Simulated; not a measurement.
System: CrTe2, 3 atoms in the cell.

The calculation used a development build, PBE with spin–orbit coupling, all-electron LAPW, point nucleus.

k-mesh 6×6×4 Γ-centred; Fermi–Dirac smearing of 0.1 eV; starting moments Cr1 3 μB along [1, 0, 0].

```xyz
3
Lattice="3.7900 0.0000 0.0000 -1.8950 3.2822 0.0000 0.0000 0.0000 6.1000" Properties=species:S:1:pos:R:3 pbc="T T T"
Cr    0.0000    0.0000    0.0000
Te    0.0000    2.1882    1.5250
Te    1.8950    1.0941    4.5750
```

(1) Would the cell expand or shrink if it were free to relax?

(2) Which atom feels the largest force? Give all forces.

Answers

(1) The pressure is 2.68 GPa, so at these settings the cell is compressed and would expand.

(2) Te2 and Te3, 0.276 eV/Å each.

| atom | Fx (eV/Å) | Fy (eV/Å) | Fz (eV/Å) |
| --- | --- | --- | --- |
| Cr1 | 0.000 | 0.000 | 0.000 |
| Te2 | 0.000 | -0.001 | 0.276 |
| Te3 | 0.000 | 0.001 | -0.276 |

The k-mesh is modest, so these values aren't fully converged in k. One magnetic order was tried; another may lie lower.
